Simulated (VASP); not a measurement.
Write the native input for VASP 6.6.1 that does the following.

```
Task                      : relaxation of the atoms
Functional                : RPBE
Potentials or basis       : VASP PAW PBE potentials, release 64 (Si)
Cutoff                    : 520 eV
k mesh                    : 11 × 11 × 1
Occupations               : fermi-dirac, width 0.05 eV
Spin                      : no spin polarisation
Dipole correction         : yes
Atoms held fixed (from 0) : [0]
Further INCAR settings    : ALGO = Fast; EDIFF = 1e-06; IBRION = 2; EDIFFG = -0.02; NSW = 60
```

The structure of Si lies in POSCAR:

```
Si
1.0
    2.3993200000      0.0000000000      0.0000000000
    0.0000000000      2.4179400000      0.0000000000
    0.0000000000      0.0000000000     23.8000000000
Si
1
Selective dynamics
Direct
    0.5000000000      0.5000000000      0.2941200000  F F F
```

The cell was built by a generator and needn't be a form met in nature.

One way to write it, as run:

INCAR

```
  PREC = Accurate
  ENCUT = 520
  EDIFF = 1E-6
  ISMEAR = -1
  SIGMA = 0.05
  LREAL = F
  LASPH = T
  NELM = 80
  ALGO = Fast
  ISIF = 2
  LWAVE = F
  LCHARG = F
  LDIPOL = T
  IDIPOL = 3
  DIPOL = 0.5 0.5 0.294
  GGA = RP
  IBRION = 2
  NSW = 60
  EDIFFG = -0.02
```

KPOINTS

```
regular mesh
0
Gamma
  11 11 1
```

Potentials or basis: VASP PAW PBE potentials, release 64 (Si).

Command:

```bash
$ cat potpaw_PBE.64/Si/POTCAR > POTCAR
$ mpirun -np 1 vasp_std > vasp.out
```

It gave:

```yaml
Band_gap_on_the_k_mesh: none (metal or under the smearing width)
```

Caveat: the relaxation stopped at its first step, so nothing moved.

Run time: 30 s on 1 thread of Intel(R) Xeon(R) Platinum 8488C (Sapphire Rapids), on a shared host, peak memory 0.22 GiB.
